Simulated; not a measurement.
Level of theory: DFT PBE, scalar-relativistic, plane waves, PAW. Settings: cutoff 420 eV, Γ-centred meshes spaced at most about 0.3 Å⁻¹, and about 0.25 Å⁻¹ or finer for metals (2π included), Gaussian smearing. No spin polarisation.

Temperature and zero-point effects are left out.

Two relaxed structures of BiO4:

A.

```
CELL_PARAMETERS angstrom
-2.13083 2.13083 3.86963
2.13083 -2.13083 3.86963
2.13083 2.13083 -3.86963
ATOMIC_POSITIONS crystal
Bi 0.00000 0.00000 0.00000
O 0.83920 0.33920 0.50000
O 0.66080 0.16079 0.50000
O 0.16079 0.66080 0.50000
O 0.33920 0.83920 0.50000
```

B.

```
CELL_PARAMETERS angstrom
5.00403 0.00000 0.00000
0.00000 5.00403 0.00000
0.00000 0.00000 6.28529
ATOMIC_POSITIONS crystal
Bi 0.50000 0.50000 0.00000
Bi 0.00000 0.00000 0.00000
O 0.59817 0.90183 0.21123
O 0.90183 0.40183 0.21123
O 0.09817 0.40183 0.78877
O 0.90183 0.59817 0.78877
O 0.59817 0.09817 0.78877
O 0.40183 0.90183 0.78877
O 0.40183 0.09817 0.21123
O 0.09817 0.59817 0.21123
```

Question: Which would you expect to be lower, and how large is the difference?

Answer: A is lower, by 10 meV/atom. A has space group I4/mmm (No. 139), 14.1 Å³/atom and no gap on its mesh; B has space group P4/nbm (No. 125), 15.7 Å³/atom and no gap. A and B both hold O–O pairs. In A, around Bi lie 8 O at 2.47 Å; O is surrounded by 1 O at 1.38 Å and 2 Bi at 2.47 Å. In B, Bi is surrounded by 8 O at 2.46 Å; O is surrounded by 1 O at 1.39 Å and 2 Bi at 2.46 Å. Both come from invented guesses.

For metals, differences of a few meV/atom aren't resolved. Weakly bound directions are ill-defined at this level, which has no dispersion term (P4/nbm), and this can change margins and order among such cells. These runs have no spin–orbit coupling, which can matter for Bi. In I4/mmm an odd number of electrons in the primitive cell allows no gap without spin; a larger cell or a magnetic state could open one. A magnetic state wasn't ruled out in cells without spin, among them I4/mmm. Cells relaxed within their symmetry can be saddle points.
